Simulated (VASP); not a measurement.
# GeSe in VASP: one cell, several levels of theory

Aim: gap, levels, forces and stress of GeSe built on the rocksalt prototype, under +1.0 % equal strain in all directions at fixed geometry. Runs: PBE, r2SCAN. The results are then set beside those of the unnamed code for the same cell. This is a trial cell built on a prototype, not taken from a measured structure, and it needn't be the compound's ground state.

Code: VASP 6.6.1. PAW datasets, plane waves. Values at 0 K without nuclear motion; spin polarisation is off, and the phase may be a hypothetical one.

## (1) The cell

The cell comes from an earlier relaxation with r2SCAN in another program.

The symmetry is Fm-3m (No. 225, cubic); a = 5.678 Å in the conventional setting, 22.88 Å³ an atom. Ge has 6 Se at 2.84 Å; Se has 6 Ge at 2.84 Å.

Structure file:

```cif
data_structure
_symmetry_space_group_name_H-M 'P 1'
_symmetry_Int_Tables_number 1
_cell_length_a 4.0150
_cell_length_b 4.0150
_cell_length_c 4.0150
_cell_angle_alpha 60.000
_cell_angle_beta 60.000
_cell_angle_gamma 60.000
_cell_volume 45.76
loop_
_atom_site_label
_atom_site_type_symbol
_atom_site_fract_x
_atom_site_fract_y
_atom_site_fract_z
_atom_site_occupancy
Ge1 Ge 0.00000 0.00000 0.00000 1
Se1 Se 0.50000 0.50000 0.50000 1
```

## (2) PBE

File INCAR:

```
ENCUT = 520.000000
SIGMA = 0.020000
EDIFF = 1.00e-07
GGA = PE
PREC = Accurate
IBRION = -1
ISIF = 2
ISMEAR = -1
NBANDS = 17
NELM = 120
NSW = 0
LASPH = .TRUE.
LCHARG = .FALSE.
LWAVE = .FALSE.
LREAL = .FALSE.
```

File KPOINTS:

```
KPOINTS created by Atomic Simulation Environment
0
Gamma
8 8 8
0 0 0
```

File KPOINTS_OPT:

```
special points
7
Reciprocal
0.0000000000 0.0000000000 0.0000000000 1
0.5000000000 0.0000000000 0.5000000000 1
0.6250000000 0.2500000000 0.6250000000 1
0.3750000000 0.3750000000 0.7500000000 1
0.5000000000 0.5000000000 0.5000000000 1
0.5000000000 0.2500000000 0.7500000000 1
-0.0092770000 -0.0050460000 0.4952800000 1
```

File POSCAR:

```
Ge Se
 1.0000000000000000
     0.0000000000000000    2.8389994711000002    2.8389994711000002
     2.8389994711000002    0.0000000000000000    2.8389994711000002
     2.8389994711000002    2.8389994711000002    0.0000000000000000
 Ge  Se
   1   1
Cartesian
  0.0000000000000000  0.0000000000000000  0.0000000000000000
  2.8389994711000002  2.8389994711000002  2.8389994711000002
```

The run uses the recommended PBE PAW datasets (20 valence electrons a neutral cell).

Run with:

```bash
$ mpirun -np 1 vasp_std
```

Standard output, without the iteration lines:

```text
POSCAR found type information on POSCAR GeSe
 POSCAR found :  2 types and       2 ions
 LDA part: xc-table for (Slater+PW92), standard interpolation
 POSCAR, INCAR and KPOINTS ok, starting setup
 FFT: planning ... GRIDC
 FFT: planning ... GRID_SOFT
 FFT: planning ... GRID
 WAVECAR not read
 entering main loop
 Start KPOINTS_OPT (optional k-point list driver)
k-point batch [1-7\7]
```

OSZICAR:

```text
N       E                     dE             d eps       ncg     rms          rms(c)
DAV:   1     0.113897717455E+03    0.11390E+03   -0.10454E+04  1132   0.239E+03
DAV:   2     0.587923466791E+01   -0.10802E+03   -0.10424E+03  1115   0.458E+02
DAV:   3    -0.817750330375E+01   -0.14057E+02   -0.13933E+02  1173   0.100E+02
DAV:   4    -0.854583589264E+01   -0.36833E+00   -0.36816E+00  1238   0.163E+01
DAV:   5    -0.855075131633E+01   -0.49154E-02   -0.49151E-02  1191   0.223E+00    0.292E+00
DAV:   6    -0.844314352018E+01    0.10761E+00   -0.29018E-01  1407   0.336E+00    0.177E+00
DAV:   7    -0.844482565382E+01   -0.16821E-02   -0.46912E-02  1109   0.105E+00    0.889E-01
DAV:   8    -0.844691505414E+01   -0.20894E-02   -0.62224E-03  1283   0.898E-01    0.125E-01
DAV:   9    -0.844676447534E+01    0.15058E-03   -0.93716E-04  1420   0.358E-01    0.404E-02
DAV:  10    -0.844681234005E+01   -0.47865E-04   -0.10816E-04  1200   0.763E-02    0.132E-02
DAV:  11    -0.844681405454E+01   -0.17145E-05   -0.18769E-05  1380   0.610E-02    0.227E-03
DAV:  12    -0.844681417552E+01   -0.12098E-06   -0.14396E-06  1307   0.140E-02    0.140E-03
DAV:  13    -0.844681399330E+01    0.18221E-06   -0.10786E-07   945   0.470E-03    0.465E-04
DAV:  14    -0.844681394725E+01    0.46055E-07   -0.24764E-08   656   0.109E-03
   1 F= -.84468139E+01 E0= -.84466207E+01  d E =-.386515E-03
       N       E                     dE             ncg
DAV:   1     0.117472244273E+03   -0.47066E+04      273
DAV:   2    -0.673750075208E+03   -0.79122E+03      278
DAV:   3    -0.773636267678E+03   -0.99886E+02      280
DAV:   4    -0.776254806838E+03   -0.26185E+01      302
DAV:   5    -0.776290274769E+03   -0.35468E-01      284
DAV:   6    -0.776291119490E+03   -0.84472E-03      328
DAV:   7    -0.776291149432E+03   -0.29943E-04      292
DAV:   8    -0.776291150452E+03   -0.10195E-05      330
DAV:   9    -0.776291150492E+03   -0.40267E-07      218
```

The lines after F= are the extra pass for the points of KPOINTS_OPT, at fixed density; their E is not a total energy.

OUTCAR, selected sections:

```text
k-points           NKPTS =     29   k-points in BZ     NKDIM =     29   number of bands    NBANDS=     17

   NELECT =      20.0000    total number of electrons

   dimension x,y,z NGX =    30 NGY =   30 NGZ =   30
   dimension x,y,z NGXF=    60 NGYF=   60 NGZF=   60

  energy-cutoff  :      520.00
  volume of cell :       45.76
      direct lattice vectors                 reciprocal lattice vectors
     0.000000000  2.838999471  2.838999471    -0.176118384  0.176118384  0.176118384
     2.838999471  0.000000000  2.838999471     0.176118384 -0.176118384  0.176118384
     2.838999471  2.838999471  0.000000000     0.176118384  0.176118384 -0.176118384

 k-points in reciprocal lattice and weights: KPOINTS created by Atomic Simulation Env
   0.00000000  0.00000000  0.00000000       0.002
   0.12500000  0.00000000  0.00000000       0.016
   0.25000000  0.00000000  0.00000000       0.016
   0.37500000  0.00000000  0.00000000       0.016
   0.50000000  0.00000000  0.00000000       0.008
   0.12500000  0.12500000  0.00000000       0.012
   0.25000000  0.12500000  0.00000000       0.047
   0.37500000  0.12500000  0.00000000       0.047
[... 21 more k-points ...]

 E-fermi :   4.9518

 k-point     1 :       0.0000    0.0000    0.0000
  band No.  band energies     occupation
      1     -20.2622      2.00000
      2     -20.2622      2.00000
      3     -20.2602      2.00000
      4     -20.2602      2.00000
      5     -20.2602      2.00000
      6      -9.7617      2.00000
      7      -0.7324      2.00000
      8       2.6656      2.00000
      9       2.6656      2.00000
     10       2.6656      2.00000
     11       8.8692      0.00000
     12       8.8692      0.00000
     13       8.8692      0.00000
     14      10.9496      0.00000
     15      10.9496      0.00000
     16      10.9496      0.00000
     17      13.2589      0.00000

 k-point     2 :       0.1250    0.0000    0.0000
  band No.  band energies     occupation
      1     -20.2624      2.00000
      2     -20.2624      2.00000
      3     -20.2600      2.00000
      4     -20.2597      2.00000
      5     -20.2597      2.00000
      6      -9.6150      2.00000
      7      -1.3941      2.00000
      8       2.6766      2.00000
      9       2.6766      2.00000
     10       3.0863      2.00000
     11       8.1180      0.00000
     12       8.1180      0.00000
     13       8.1359      0.00000
     14      10.9506      0.00000
     15      11.3529      0.00000
     16      11.3529      0.00000
     17      14.3808      0.00000

 k-point     3 :       0.2500    0.0000    0.0000
  band No.  band energies     occupation
      1     -20.2633      2.00000
      2     -20.2633      2.00000
      3     -20.2597      2.00000
      4     -20.2582      2.00000
      5     -20.2582      2.00000
      6      -9.2061      2.00000
      7      -2.6970      2.00000
      8       2.7312      2.00000
      9       2.7312      2.00000
     10       3.7568      2.00000
     11       6.8830      0.00000
     12       6.8881      0.00000
     13       6.8881      0.00000
     14      11.4462      0.00000
     15      12.4754      0.00000
     16      12.4755      0.00000
     17      16.7663      0.00000

 k-point     4 :       0.3750    0.0000    0.0000
  band No.  band energies     occupation
      1     -20.2642      2.00000
      2     -20.2642      2.00000
      3     -20.2594      2.00000
      4     -20.2566      2.00000
      5     -20.2566      2.00000
      6      -8.6694      2.00000
      7      -3.9088      2.00000
      8       2.8407      2.00000
      9       2.8407      2.00000
     10       4.3306      2.00000
     11       5.7842      0.00000
     12       5.9368      0.00000
     13       5.9368      0.00000
     14      12.7651      0.00000
     15      14.2231      0.00000
     16      14.2232      0.00000
     17      17.0443      0.00000

 k-point     5 :       0.5000    0.0000    0.0000
  band No.  band energies     occupation
      1     -20.2646      2.00000
      2     -20.2646      2.00000
      3     -20.2593      2.00000
      4     -20.2560      2.00000
      5     -20.2560      2.00000
      6      -8.3758      2.00000
      7      -4.4460      2.00000
      8       2.9114      2.00000
      9       2.9114      2.00000
     10       4.9357      1.38169
     11       4.9679      0.61831
     12       5.5690      0.00000
     13       5.5690      0.00000
     14      14.1984      0.00000
     15      15.5814      0.00000
     16      16.2489      0.00000
     17      16.2489      0.00000

 k-point     6 :       0.1250    0.1250    0.0000
  band No.  band energies     occupation
      1     -20.2631      2.00000
      2     -20.2618      2.00000
      3     -20.2605      2.00000
      4     -20.2593      2.00000
      5     -20.2593      2.00000
      6      -9.5672      2.00000
      7      -1.4620      2.00000
      8       2.3280      2.00000
      9       2.3280      2.00000
     10       3.7423      2.00000
     11       6.7032      0.00000
     12       8.9289      0.00000
     13       8.9289      0.00000
     14      10.0757      0.00000
     15      11.9882      0.00000
     16      11.9882      0.00000
     17      13.4928      0.00000

 k-point     7 :       0.2500    0.1250    0.0000
  band No.  band energies     occupation
      1     -20.2642      2.00000
      2     -20.2620      2.00000
      3     -20.2604      2.00000
      4     -20.2583      2.00000
      5     -20.2580      2.00000
      6      -9.2481      2.00000
      7      -2.3410      2.00000
      8       2.1148      2.00000
      9       2.2228      2.00000
     10       3.9644      2.00000
     11       5.9644      0.00000
     12       8.3575      0.00000
     13       8.3851      0.00000
     14      10.0347      0.00000
     15      12.9599      0.00000
     16      13.1673      0.00000
     17      14.8498      0.00000

[... the tables of k-points 8 to 29 left out ...]

  Total       -0.1218044     -0.1218044     -0.1218044      0.0000000      0.0000000      0.0000000
  in kB       -4.2642981     -4.2642981     -4.2642981      0.0000000      0.0000000      0.0000000
  external PRESSURE =      -4.2642981 kB  Pullay stress =       0.0000000 kB

 POSITION                                       TOTAL-FORCE (eV/Angst)
 -----------------------------------------------------------------------------------
      0.00000      0.00000      0.00000        -0.000000     -0.000000      0.000000
      2.83900      2.83900      2.83900         0.000000      0.000000      0.000000
 -----------------------------------------------------------------------------------
    total drift:                               -0.000000      0.000000      0.000000

  FREE ENERGIE OF THE ION-ELECTRON SYSTEM (eV)
  ---------------------------------------------------
  free  energy   TOTEN  =        -8.4468139472 eV

  energy  without entropy=       -8.4464274326  energy(sigma->0) =       -8.44662069
```

Hardware: 1 MPI rank of Intel Xeon Platinum 8488C, shared host.

The levels at the points of KPOINTS_OPT are read from vasprun.xml.

Levels at the named points, in eV from the top of band v (v: the last filled band by count, c: the next):

| point | v−1 | v | c | c+1 |
| --- | --- | --- | --- | --- |
| Γ | -2.28 | -2.28 | 3.93 | 3.93 |
| X | -4.06 | -4.06 | 2.91 | 5.39 |
| U | -3.53 | -3.02 | 3.39 | 3.47 |
| K | -3.53 | -3.02 | 3.39 | 3.47 |
| L | -2.03 | -0.01 | 0.03 | 0.63 |
| W | -5.33 | -0.98 | 1.06 | 5.38 |

PBE leaves no gap to speak of (0.003 eV). The pressure is -0.43 GPa; the forces vanish within 0.01 eV/Å.

(Continued in part 2 of 2.)

Wall time of the runs with 2 atoms in the input: PBE single point, 24 s; r2SCAN single point, 77 s. They ran on one MPI rank of Intel Xeon Platinum 8488C. Each time covers all that its run computed. The machines were shared, so the times are rough.
